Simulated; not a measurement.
# ThMg2: finding the volume of zero pressure

The cell of ThMg2 is brought to zero pressure in steps from a wide start, first on a coarse mesh.

Program: an electronic-structure code. Level of theory: DFT PBEsol, scalar-relativistic, plane waves, PAW. These are calculated values, not measurements.

### 1 The system as given

Symmetry: Fd-3m, No. 227, cubic system. The conventional cell has a = 8.711 Å, b = 8.711 Å, c = 8.711 Å, α = 90.00°, β = 90.00°, γ = 90.00°. Around Th (site symmetry -43m) lie 12 Mg at 3.61 Å and 4 Th at 3.77 Å. Mg (site symmetry -3m) is surrounded by 6 Mg at 3.08 Å.

As a file:

```
Th Mg
1.0
     0.00000    4.35526    4.35526
     4.35526    0.00000    4.35526
     4.35526    4.35526    0.00000
Th Mg
2 4
Cartesian
  6.5329 6.5329 6.5329
  4.3553 4.3553 4.3553
  1.0888 1.0888 1.0888
  1.0888 3.2664 3.2664
  3.2664 1.0888 3.2664
  3.2664 3.2664 1.0888
```

### 2 Coarse mesh, 27.54 Å³/atom

Input file input.yaml:

```yaml
crystal:
  lattice:
    - [0.0, 4.3552556373, 4.3552556373]
    - [4.3552556373, 0.0, 4.3552556373]
    - [4.3552556373, 4.3552556373, 0.0]
  atoms:
    - { symbol: Th, position: [0.75, 0.75, 0.75] }
    - { symbol: Th, position: [0.5, 0.5, 0.5] }
    - { symbol: Mg, position: [0.125, 0.125, 0.125] }
    - { symbol: Mg, position: [0.625, 0.125, 0.125] }
    - { symbol: Mg, position: [0.125, 0.625, 0.125] }
    - { symbol: Mg, position: [0.125, 0.125, 0.625] }
basis:
  ecutwfc: 420
kpoints:
  mp_grid: { grid: [4, 4, 4] }
hamiltonian:
  xc: pbesol
scf:
  occupations: { method: gaussian, width: 0.1 }
output:
  forces: true
  stress: true
  eigenvalues: true
```

Run with:

```bash
dft run input.yaml --threads 4 --pin off --max-ram 7168MiB --backend cpu --events-out ev --progress --plain --runs-dir out
```

Standard output:

```text
Warning: RAYON_NUM_THREADS=4 ignored (pool sized by the plan → 4); use --threads N
Engine: dft, aarch64-unknown-linux-gnu
Pseudopotentials: kind: paw
Pseudopotential: Th, paw, valence charge 12, recommended cutoff 420 eV (normal), Th.paw
Pseudopotential: Mg, paw, valence charge 10, recommended cutoff 420 eV (normal), Mg.paw
Functional definition: PBEsol
  exchange = pbesol_x
  correlation = pbesol_c
Crystal: 6 atoms, lattice volume = 165.223 Å³
Basis set: ecut = 420 eV, 3215 PW (Γ), exchange–correlation on 90×90×90 points (8 copies of the dense FFT grid, shifted against one another)
Bands: 39, of which v1, the nominal top of the filled ones, is band 32 counted from 1 (31 counted from 0)
Symmetry: 48 space group operations
Space group: Fd-3m (ITA 227), of the structure as read, at distance tolerance 5.5e-5 Å
k-points: 8 of 64
Non-local potential: Th, projectors of the file, l = 0: 3, l = 1: 2, l = 2: 2, l = 3: 3
Non-local potential: Mg, projectors of the file, l = 0: 3, l = 1: 2, l = 2: 1
PAW form: soft (Blöchl's): semilocal exchange-correlation on the pseudo side does not see the compensation charge
PAW frozen core: Th, regenerated for the run's functional, and the local potential with it (the file was generated under x = pbe(κ = 0.804, μ = 0.2195149727645171), c = pbe(β = 0.06672455060314922))
PAW frozen core: Mg, regenerated for the run's functional, and the local potential with it (the file was generated under x = pbe(κ = 0.804, μ = 0.2195149727645171), c = pbe(β = 0.06672455060314922))
PAW one-centre angular grid: Th, 590 points (default); XC on 64 Gauss nodes
PAW one-centre angular grid: Mg, 110 points (default); XC on 64 Gauss nodes
Initial density: superposition of atomic densities (neutral atoms: chi_scale 0, normalization atom), corrected by the library's trained network
Initial wavefunctions: pseudopotential atomic-orbital guess
Functional: x = pbesol(κ = 0.804, μ = 0.12345679012345678), c = pbesol(β = 0.046)
SCF iter   1: F=—  HF=-33760.098836 eV  |F-HF|=—  |Δ(HF+E_count)|=         —  Δρ=2.61e-3  dr2=2.67e-2  ethr=1.77e-3  ⟨swp⟩=9.2  Hψ=1422  notcnv=0
preconditioner: auto → Resta (q_TF=auto, 2.329 Å⁻¹)  ε∞=19.0  [insulator: Δε(μ)=0.193 eV  Ē_g=2.721 eV  σ=0.100 eV  W_gap=0.70  n_scr=26 (ndim 8)  ℏωp=11.6 eV  f_vac=0.000  D(μ)=3.46/eV (n_scr^D=14)  ε∞_Penn≈19.0]
SCF iter   2: F=—  HF=-33760.093367 eV  |F-HF|=—  |Δ(HF+E_count)|=   5.47e-3  Δρ=1.15e-3  dr2=4.88e-3  ethr=4.17e-5  ⟨swp⟩=2.4  Hψ=533  notcnv=0
SCF iter   3: F=—  HF=-33760.092438 eV  |F-HF|=—  |Δ(HF+E_count)|=   9.29e-4  Δρ=3.52e-4  dr2=3.19e-4  ethr=7.63e-6  ⟨swp⟩=2.0  Hψ=371  notcnv=0
SCF iter   4: F=—  HF=-33760.092370 eV  |F-HF|=—  |Δ(HF+E_count)|=   6.84e-5  Δρ=6.66e-5  dr2=7.50e-6  ethr=4.99e-7  ⟨swp⟩=2.2  Hψ=429  notcnv=0
SCF iter   5: F=—  HF=-33760.092414 eV  |F-HF|=—  |Δ(HF+E_count)|=   4.42e-5  Δρ=1.67e-5  dr2=6.44e-7  ethr=1.17e-8  ⟨swp⟩=2.4  Hψ=432  notcnv=0
SCF iter   6: F=-33760.092414 eV  HF=-33760.092414 eV  |F-HF|=6.77e-10  |Δ(HF+E_count)|=   9.97e-8  Δρ=2.78e-6  dr2=9.27e-9  ethr=1.56e-10  ⟨swp⟩=12.2  Hψ=1527  notcnv=0
SCF 1 converged in 6 iterations: F = -33760.092414 eV  dr2 = 9.27e-9
SCF converged after 6 iterations
Free energy (F): -33760.092414 eV
Harris-Foulkes:  -33760.092414 eV  (|F-HF|=6.77e-10)
Internal energy: -33760.075724 eV  (E = F + TS)
E sigma→0 (E₀):  -33760.084069 eV
Entropy (-TS):   -0.016690 eV (-2.782 meV/atom)
Fermi energy:    8.892707 eV
--- Per-component energies (eV) ---
  E_band       = -1440.623495
  E_kinetic    = 740.611232
  E_local      = -7316.328961  (includes V_loc(G=0)·N_el)
  E_nonlocal   = 700.045465
  E_hartree    = 2565.290842
  E_xc         = -881.438806
  E_vxc        = -497.552536  (∫ρ·V_xc dr)
  E_paw        = -24869.396148  (= ΣΔE_a)
  E_vpaw       = -197.983416  (= ΣTr[D̂ρ^β])
  E_aug_tail   = -0.000008  (compensation charges beyond the density's cutoff)
  E_ewald      = -4699.369445
  E_core_change = 0.510106  (= ΣΔE_core)
  E_smearing   = -0.016690  (= −TS)
  E_closure    = 0.000000  (closes the sum)
  Σ components = -33760.092414   (vs F -33760.092414, Δ=0.00e0)
--- Forces (eV/Å), atoms counted from 1 ---
  atom   1  Th     0.00000000    -0.00000000     0.00000000
  atom   2  Th     0.00000000    -0.00000000     0.00000000
  atom   3  Mg     0.00000000     0.00000000    -0.00000000
  atom   4  Mg     0.00000000    -0.00000000     0.00000000
  atom   5  Mg     0.00000000    -0.00000000    -0.00000000
  atom   6  Mg     0.00000000     0.00000000     0.00000000
  max |Σ_I F_I| component: 6.48e-17 eV/Å
--- Stress (GPa, compression-positive) ---
       -4.126743       0.000000      -0.000000
        0.000000      -4.126743       0.000000
        0.000000      -0.000000      -4.126743
  P = ⅓ Tr σ = -4.1267 GPa (-41.267 kbar)
--- Band table (eV; the first three rows and the last of 8) ---
  k-point 0: bands = ["-66.0981", "-66.0948", "-66.0948", "-66.0948", "-33.0922", "-33.0600", "-33.0600", "-33.0600", "-33.0300", "-33.0300", "-33.0248", "-33.0248", "-33.0248", "-33.0161", "-33.0161", "-33.0161", "-31.1801", "-31.1062", "-9.0965", "-9.0965", "-9.0965", "-8.7038", "-8.7038", "-8.7038", "2.9099", "7.5585", "7.5585", "7.7894", "7.7894", "7.7894", "7.9098", "8.2285", "8.2285", "8.2285", "9.3418", "10.2447", "10.2447", "10.2447", "10.2492"]
  k-point 1: bands = ["-66.0978", "-66.0952", "-66.0948", "-66.0948", "-33.0885", "-33.0621", "-33.0593", "-33.0593", "-33.0292", "-33.0292", "-33.0266", "-33.0247", "-33.0247", "-33.0178", "-33.0178", "-33.0161", "-31.1722", "-31.1140", "-9.1210", "-9.1210", "-9.0994", "-8.7088", "-8.6777", "-8.6777", "3.4043", "6.2709", "7.0685", "7.0685", "7.4337", "8.2451", "8.2451", "8.6923", "8.6923", "9.2618", "9.9247", "10.0195", "10.0195", "10.1218", "10.2653"]
  k-point 2: bands = ["-66.0973", "-66.0957", "-66.0948", "-66.0948", "-33.0838", "-33.0652", "-33.0585", "-33.0585", "-33.0283", "-33.0281", "-33.0281", "-33.0243", "-33.0243", "-33.0200", "-33.0200", "-33.0161", "-31.1614", "-31.1247", "-9.1429", "-9.1429", "-9.1053", "-8.7104", "-8.6543", "-8.6543", "4.5587", "4.7359", "6.9095", "6.9095", "7.6545", "8.2507", "8.2507", "8.3017", "9.3899", "9.3899", "9.9479", "9.9479", "10.1362", "10.2869", "10.3627"]
  k-point 7: bands = ["-66.0965", "-66.0965", "-66.0948", "-66.0948", "-33.0748", "-33.0748", "-33.0571", "-33.0571", "-33.0290", "-33.0290", "-33.0256", "-33.0256", "-33.0219", "-33.0219", "-33.0193", "-33.0193", "-31.1431", "-31.1431", "-9.1936", "-9.1936", "-8.9074", "-8.9074", "-8.6054", "-8.6054", "5.0106", "5.0106", "6.3739", "6.3739", "7.8237", "7.8237", "9.0632", "9.0632", "9.2551", "9.2551", "9.7534", "9.7534", "9.8132", "9.8132", "10.4353"]
```

Wall time 2.1 s (4 threads of Arm Neoverse N1, shared host); peak memory 0.53 GiB.

### 3 Coarse mesh, 26.78 Å³/atom

input.yaml, as its differences from that of step 2:

```diff
@@ -2,5 +2,5 @@
   lattice:
-    - [0.0, 4.3552556373, 4.3552556373]
-    - [4.3552556373, 0.0, 4.3552556373]
-    - [4.3552556373, 4.3552556373, 0.0]
+    - [0.0, 4.3149436138, 4.3149436138]
+    - [4.3149436138, 0.0, 4.3149436138]
+    - [4.3149436138, 4.3149436138, 0.0]
   atoms:
```

Run with:

```bash
dft run input.yaml --threads 4 --pin off --max-ram 7168MiB --backend cpu --events-out ev --progress --plain --runs-dir out
```

Standard output:

```text
[... 31 lines left out ...]
SCF 1 converged in 6 iterations: F = -33760.194270 eV  dr2 = 1.23e-8
SCF converged after 6 iterations
Free energy (F): -33760.194270 eV
Harris-Foulkes:  -33760.194270 eV  (|F-HF|=2.74e-9)
Internal energy: -33760.177828 eV  (E = F + TS)
E sigma→0 (E₀):  -33760.186049 eV
Entropy (-TS):   -0.016442 eV (-2.740 meV/atom)
Fermi energy:    9.198741 eV
--- Per-component energies (eV) ---
  E_band       = -1418.242270
  E_kinetic    = 742.633993
  E_local      = -7252.456513  (includes V_loc(G=0)·N_el)
  E_nonlocal   = 700.256996
  E_hartree    = 2543.829186
  E_xc         = -882.524881
  E_vxc        = -499.011093  (∫ρ·V_xc dr)
  E_paw        = -24869.153769  (= ΣΔE_a)
  E_vpaw       = -197.329094  (= ΣTr[D̂ρ^β])
  E_aug_tail   = -0.000009  (compensation charges beyond the density's cutoff)
  E_ewald      = -4743.272937
  E_core_change = 0.510106  (= ΣΔE_core)
  E_smearing   = -0.016442  (= −TS)
  E_closure    = -0.000000  (closes the sum)
  Σ components = -33760.194270   (vs F -33760.194270, Δ=0.00e0)
--- Forces (eV/Å), atoms counted from 1 ---
  atom   1  Th     0.00000000     0.00000000    -0.00000000
  atom   2  Th    -0.00000000    -0.00000000     0.00000000
  atom   3  Mg     0.00000000     0.00000000     0.00000000
  atom   4  Mg     0.00000000    -0.00000000     0.00000000
  atom   5  Mg     0.00000000     0.00000000    -0.00000000
  atom   6  Mg     0.00000000    -0.00000000     0.00000000
  max |Σ_I F_I| component: 9.25e-18 eV/Å
--- Stress (GPa, compression-positive) ---
       -3.028198      -0.000000      -0.000000
       -0.000000      -3.028198      -0.000000
       -0.000000       0.000000      -3.028198
  P = ⅓ Tr σ = -3.0282 GPa (-30.282 kbar)
--- Band table (eV; the first three rows and the last of 8) ---
  k-point 0: bands = ["-65.7311", "-65.7273", "-65.7273", "-65.7273", "-32.7293", "-32.6937", "-32.6937", "-32.6937", "-32.6633", "-32.6633", "-32.6571", "-32.6571", "-32.6571", "-32.6478", "-32.6478", "-32.6478", "-30.7906", "-30.7070", "-8.7405", "-8.7405", "-8.7405", "-8.3145", "-8.3145", "-8.3145", "3.1363", "7.8211", "7.8211", "8.0856", "8.0856", "8.0856", "8.2004", "8.5415", "8.5415", "8.5415", "9.6945", "10.6037", "10.6037", "10.6037", "10.6214"]
  k-point 1: bands = ["-65.7307", "-65.7277", "-65.7273", "-65.7273", "-32.7251", "-32.6958", "-32.6928", "-32.6928", "-32.6623", "-32.6623", "-32.6592", "-32.6570", "-32.6570", "-32.6496", "-32.6496", "-32.6478", "-30.7818", "-30.7158", "-8.7675", "-8.7675", "-8.7448", "-8.3192", "-8.2856", "-8.2856", "3.6454", "6.5550", "7.3352", "7.3352", "7.7202", "8.5462", "8.5462", "9.0081", "9.0081", "9.5989", "10.2769", "10.3673", "10.3673", "10.4840", "10.6253"]
  k-point 2: bands = ["-65.7301", "-65.7282", "-65.7273", "-65.7273", "-32.7199", "-32.6991", "-32.6919", "-32.6919", "-32.6613", "-32.6610", "-32.6610", "-32.6569", "-32.6569", "-32.6520", "-32.6520", "-32.6478", "-30.7695", "-30.7280", "-8.7916", "-8.7916", "-8.7525", "-8.3198", "-8.2597", "-8.2597", "4.8279", "4.9978", "7.1799", "7.1799", "7.9557", "8.5323", "8.5323", "8.6157", "9.7451", "9.7451", "10.2903", "10.2903", "10.4933", "10.6480", "10.7333"]
  k-point 7: bands = ["-65.7292", "-65.7292", "-65.7273", "-65.7273", "-32.7099", "-32.7099", "-32.6902", "-32.6902", "-32.6621", "-32.6621", "-32.6583", "-32.6583", "-32.6541", "-32.6541", "-32.6512", "-32.6512", "-30.7488", "-30.7488", "-8.8476", "-8.8476", "-8.5357", "-8.5357", "-8.2055", "-8.2055", "5.2686", "5.2686", "6.6839", "6.6839", "8.1049", "8.1049", "9.3686", "9.3686", "9.5999", "9.5999", "10.0866", "10.0866", "10.1463", "10.1463", "10.8015"]
```

Wall time 2.1 s (4 threads of Arm Neoverse N1, shared host); peak memory 0.52 GiB.

### 4 Coarse mesh, 25.44 Å³/atom

input.yaml, as its differences from that of step 3:

```diff
@@ -2,5 +2,5 @@
   lattice:
-    - [0.0, 4.3149436138, 4.3149436138]
-    - [4.3149436138, 0.0, 4.3149436138]
-    - [4.3149436138, 4.3149436138, 0.0]
+    - [0.0, 4.241794845, 4.241794845]
+    - [4.241794845, 0.0, 4.241794845]
+    - [4.241794845, 4.241794845, 0.0]
   atoms:
```

Run with:

```bash
dft run input.yaml --threads 4 --pin off --max-ram 7168MiB --backend cpu --events-out ev --progress --plain --runs-dir out
```

Standard output:

```text
[... 32 lines left out ...]
SCF 1 converged in 6 iterations: F = -33760.289518 eV  dr2 = 6.22e-8
SCF converged after 6 iterations
Free energy (F): -33760.289518 eV
Harris-Foulkes:  -33760.289518 eV  (|F-HF|=4.98e-8)
Internal energy: -33760.273645 eV  (E = F + TS)
E sigma→0 (E₀):  -33760.281581 eV
Entropy (-TS):   -0.015873 eV (-2.645 meV/atom)
Fermi energy:    9.784285 eV
--- Per-component energies (eV) ---
  E_band       = -1375.957421
  E_kinetic    = 746.539870
  E_local      = -7134.065205  (includes V_loc(G=0)·N_el)
  E_nonlocal   = 700.754428
  E_hartree    = 2504.339568
  E_xc         = -884.557277
  E_vxc        = -501.745541  (∫ρ·V_xc dr)
  E_paw        = -24868.725548  (= ΣΔE_a)
  E_vpaw       = -196.116814  (= ΣTr[D̂ρ^β])
  E_aug_tail   = -0.000008  (compensation charges beyond the density's cutoff)
  E_ewald      = -4825.069579
  E_core_change = 0.510106  (= ΣΔE_core)
  E_smearing   = -0.015873  (= −TS)
  E_closure    = -0.000000  (closes the sum)
  Σ components = -33760.289518   (vs F -33760.289518, Δ=0.00e0)
--- Forces (eV/Å), atoms counted from 1 ---
  atom   1  Th     0.00000000     0.00000000    -0.00000000
  atom   2  Th     0.00000000     0.00000000    -0.00000000
  atom   3  Mg     0.00000000     0.00000000     0.00000000
  atom   4  Mg     0.00000000    -0.00000000    -0.00000000
  atom   5  Mg    -0.00000000    -0.00000000    -0.00000000
  atom   6  Mg     0.00000000    -0.00000000    -0.00000000
  max |Σ_I F_I| component: 7.40e-17 eV/Å
--- Stress (GPa, compression-positive) ---
       -0.674175      -0.000000      -0.000000
        0.000000      -0.674175       0.000000
        0.000000       0.000000      -0.674175
  P = ⅓ Tr σ = -0.6742 GPa (-6.742 kbar)
--- Band table (eV; the first three rows and the last of 8) ---
  k-point 0: bands = ["-65.0406", "-65.0357", "-65.0357", "-65.0357", "-32.0470", "-32.0047", "-32.0047", "-32.0047", "-31.9736", "-31.9736", "-31.9651", "-31.9651", "-31.9651", "-31.9547", "-31.9547", "-31.9547", "-30.0543", "-29.9498", "-8.0707", "-8.0707", "-8.0707", "-7.5779", "-7.5779", "-7.5779", "3.5728", "8.3209", "8.3209", "8.6490", "8.6490", "8.6490", "8.7555", "9.1434", "9.1434", "9.1434", "10.3650", "11.2821", "11.2821", "11.2821"]
  k-point 1: bands = ["-65.0401", "-65.0363", "-65.0357", "-65.0357", "-32.0420", "-32.0068", "-32.0034", "-32.0034", "-31.9724", "-31.9724", "-31.9682", "-31.9653", "-31.9653", "-31.9569", "-31.9569", "-31.9547", "-30.0432", "-29.9608", "-8.1029", "-8.1029", "-8.0781", "-7.5816", "-7.5430", "-7.5430", "4.1109", "7.0986", "7.8420", "7.8420", "8.2673", "9.1227", "9.1227", "9.6107", "9.6107", "10.2423", "10.9460", "11.0248", "11.0248", "11.1731"]
  k-point 2: bands = ["-65.0394", "-65.0370", "-65.0357", "-65.0357", "-32.0356", "-32.0103", "-32.0022", "-32.0022", "-31.9713", "-31.9705", "-31.9705", "-31.9658", "-31.9658", "-31.9596", "-31.9596", "-31.9547", "-30.0279", "-29.9761", "-8.1314", "-8.1314", "-8.0902", "-7.5797", "-7.5119", "-7.5119", "5.3459", "5.5014", "7.6952", "7.6952", "8.5322", "9.0677", "9.0677", "9.2157", "10.4248", "10.4248", "10.9390", "10.9390", "11.1697", "11.3303"]
  k-point 7: bands = ["-65.0382", "-65.0382", "-65.0357", "-65.0357", "-32.0235", "-32.0235", "-31.9997", "-31.9997", "-31.9722", "-31.9722", "-31.9675", "-31.9675", "-31.9623", "-31.9623", "-31.9589", "-31.9589", "-30.0020", "-30.0020", "-8.1986", "-8.1986", "-7.8345", "-7.8345", "-7.4465", "-7.4465", "5.7623", "5.7623", "7.2816", "7.2816", "8.6395", "8.6395", "9.9487", "9.9487", "10.2569", "10.2569", "10.7236", "10.7236", "10.7755", "10.7755"]
```

Wall time 2 s (4 threads of Arm Neoverse N1, shared host); peak memory 0.51 GiB.

[end of part 1 of 2]
